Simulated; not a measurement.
## Ir, hcp: geometry optimisation

All numbers below come from DFT, PBE, plane waves (420 eV) with PAW, scalar-relativistic.

k-point mesh 13×13×7, Fermi-Dirac smearing 0.05 eV, starting moments 1.00 ×2 μB. Cell and atoms relax.

Starting structure:

```yaml
crystal:
  lattice:
    - [2.7148619862, 0.0, 0.0]
    - [-1.3574309931, 2.3511394478, 0.0]
    - [0.0, 0.0, 4.4333696235]
  atoms:
    - { symbol: Ir, position: [0.3333333333, 0.6666666667, 0.25], spin: 1.0 }
    - { symbol: Ir, position: [0.6666666667, 0.3333333333, 0.75], spin: 1.0 }
hamiltonian:
  xc: pbe
  pseudopotentials:
    kind: paw
    paw:
      Ir: "pseudopotentials/Ir.paw"
basis:
  ecutwfc: 420
  fft_grid_basis: typed
kpoints:
  mp_grid: { grid: [13, 13, 7], shift: [0, 0, 0] }
magnetization:
  spin_polarized: true
scf:
  occupations: { method: fermi_dirac, width: 0.05 }
relax:
  max_steps: 60
  f_tol: 0.01
  cell: {}
```

Task: What cell does the relaxation end in?

Result: P6_3/mmc with a = 2.746 Å, c = 4.462 Å (c/a = 1.625); 14.57 Å³ per atom against 14.15 at the start (3.0 %).

Task: How much energy does the relaxation gain?

Result: 14.0 meV per atom.

Task: Which magnetic state does it end in?

Result: non-magnetic.

Time and hardware: a run of the PBE relaxation behind this (2 atoms in its input) took 12 s of wall time on 2 threads of Arm Neoverse V2, with a peak memory of 0.34 GiB. Command: `dft run input.yaml --threads 2 --pin off --max-ram 6144MiB --backend cpu --events-out ev --progress --plain --runs-dir out`. The host was shared, and the program was a development build.
